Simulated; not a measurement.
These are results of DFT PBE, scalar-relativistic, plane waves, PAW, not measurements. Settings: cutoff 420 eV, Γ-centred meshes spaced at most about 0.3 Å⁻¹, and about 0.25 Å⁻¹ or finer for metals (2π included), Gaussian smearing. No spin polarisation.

All energies are static (0 K, no zero-point motion).

Question: Which of these relaxed structures of Mg2ZnTe3 is the lowest in energy?
A. Space group P6_3mc (No. 186), hexagonal, a = 4.516 Å, c = 22.307 Å. Around Mg on its first site lie 4 Te at 2.79–2.83 Å; Mg on its second site is surrounded by 4 Te at 2.79–2.82 Å; Zn is surrounded by 4 Te at 2.68–2.74 Å; around Te on its first site lie 1 Zn at 2.68 Å and 3 Mg at 2.79 Å; 2 more sites not described.
B. Space group I4/mmm (No. 139), tetragonal, a = 4.175 Å, c = 17.831 Å. Mg is surrounded by 6 Te at 2.95–3.01 Å; Zn is surrounded by 6 Te at 2.93–2.95 Å; around Te on a site of symmetry 4mm lie 1 Zn at 2.93 Å and 5 Mg at 2.95–3.01 Å; Te on a site of symmetry 4/mmm is surrounded by 4 Zn at 2.95 Å and 2 Mg at 2.97 Å.

Answer: A. The other, B, lies 149 meV/atom higher. Counting Te atoms around Mg and Zn (those within 1.25 times the shortest such distance or 1.15 times the sum of covalent radii): A has Mg 4, Zn 4; B has Mg 6, Zn 6. Both come from invented guesses.

Spin–orbit coupling, which can matter for Te, is left out. Cells relaxed within their symmetry can be saddle points. Some structure types and database cells were kept out of the candidates from the start, so a known form may be missing.
